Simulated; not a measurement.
Level of theory: DFT PBE, scalar-relativistic, plane waves, PAW. Cutoff 420 eV, Γ-centred meshes of about 0.25 Å⁻¹ or finer for metals and 0.3 Å⁻¹ for insulators (2π included), Gaussian smearing. No spin polarisation.

Temperature and zero-point effects are left out.

Compare these two cells of Cu3B, each relaxed at this level.

1.

```yaml
crystal:
  lattice:
    - [2.59615, 0.00000, 0.00000]
    - [-1.29807, 2.24833, 0.00000]
    - [0.00000, 0.00000, 7.26350]
  atoms:
    - { symbol: Cu, position: [0.66667, 0.33333, 0.50000] }
    - { symbol: Cu, position: [0.33333, 0.66667, 0.20644] }
    - { symbol: Cu, position: [0.33333, 0.66667, 0.79356] }
    - { symbol: B, position: [0.66667, 0.33333, 0.00000] }
```

2.

```yaml
crystal:
  lattice:
    - [3.69337, 0.00000, 0.00000]
    - [0.00000, 4.83548, 0.00000]
    - [0.00000, 0.00000, 4.77908]
  atoms:
    - { symbol: Cu, position: [0.00000, 0.25559, 0.84342] }
    - { symbol: Cu, position: [0.00000, 0.74441, 0.84342] }
    - { symbol: Cu, position: [0.50000, 0.75559, 0.15658] }
    - { symbol: Cu, position: [0.50000, 0.24441, 0.15658] }
    - { symbol: Cu, position: [0.50000, 0.00000, 0.59960] }
    - { symbol: Cu, position: [0.00000, 0.50000, 0.40040] }
    - { symbol: B, position: [0.00000, 0.00000, 0.24390] }
    - { symbol: B, position: [0.50000, 0.50000, 0.75610] }
```

Question: Which is lower in energy, and by how much?

Answer: Cell 1 is lower, by 75 meV/atom. Cell 1 has Cu and B ordered on hcp sites, space group P-6m2 (No. 187), 10.6 Å³/atom and no gap on its mesh; cell 2 has Cu and B ordered on hcp sites, space group Pmmn (No. 59), 10.7 Å³/atom and no gap. Counting Cu atoms around B (those within 1.25 times the shortest such distance or 1.15 times the sum of covalent radii; a plus sign parts nearer from farther groups), cell 1 has B 6 and cell 2 has B 6+4. Even the lower one lies +0.29 eV/atom against the reference forms of the elements (uncorrected), so neither is stable at this level. Both come from trial cells of a structure search.

Cell 1 has imaginary phonons (to 84i cm⁻¹), so it is a saddle point at this level. Other cells relaxed within their symmetry can be saddle points.

Wall times, where recorded: PBE cell relaxation (2 runs, 4 to 8 atoms), 4.8 to 8.2 min each on one thread; PBE phonon run, 24 min on 3 threads. They ran on Intel Xeon at 2.5 GHz (Skylake/Cascade Lake). Launch command of the longest: `dft run input.yaml --threads 3 --pin off --max-ram 7680MiB --backend cpu --events-out ev --progress --plain --runs-dir out`. Each time covers all that its run computed. The hosts were shared, and the program was a development build.
